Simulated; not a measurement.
WP in the NiAs-type structure

Level of theory: DFT, PBE, scalar-relativistic, no spin polarisation; plane waves to 420 eV with PAW datasets, 10×10×8 k-mesh, Gaussian smearing of 0.05 eV; PAW files: the program's generated set soft_2.

Space group P6_3/mmc (No. 194). a = 3.231 Å, b = 3.231 Å, c = 6.470 Å, α = 90.00°, β = 90.00°, γ = 120.00°
```tsv
atom	site	symmetry	x	y	z
W	2a	-3m.	0.0000	0.0000	0.0000
P	2c	-6m2	0.3333	0.6667	0.2500
```

This is a trial structure; measured cells of the compound in the Crystallography Open Database are in space group Pnma.

The cell above was scaled in volume, and shape and atoms were relaxed at each volume within its symmetry. Energies are counted from the cell above.

Cell and atoms are those of this level's equilibrium.

```tsv
V (Å³/atom)	ΔE (meV/atom)	P (GPa)
13.82	35.9	15.0
14.04	18.5	10.5
14.33	4.5	4.9
14.63	0.0	0.0
14.92	4.1	-4.5
15.21	16.0	-8.5
15.65	46.6	-13.7
16.09	90.4	-18.1
```

Question: What do the points give for the equilibrium volume, the bulk modulus and its pressure derivative (third-order Birch–Murnaghan)?

Answer: V0 = 14.63 Å³/atom, B0 = 235 GPa, B0′ = 4.4.

B0·V0 = 234.9 GPa × 14.63 Å³ = 21.44 eV/atom sets the scale: near the minimum ΔE ≈ ½ B0 V0 x², with x = V/V0 − 1, and a pressure of 2.3 GPa squeezes the volume by about 1 %. At the ends of the curve: x = −5.5 % predicts 32.4 meV/atom and the run gives 35.9; x = +10.0 % predicts 107.3 meV/atom and the run gives 90.4. The curve is steeper than the parabola on the compressed side and flatter on the expanded side: the bulk modulus rises with pressure.

Scalar-relativistic only: spin–orbit splittings of the heavy atoms' levels are missing. The run is a metal.

Wall times with 4 atoms in the input, where recorded: PBE fixed-volume relaxation (7 runs), 17 to 21 s each; PBE single point, 44 s. They ran on 2 threads (processor not recorded). The times give a sense of scale, and aren't a controlled comparison. The program was a development build.
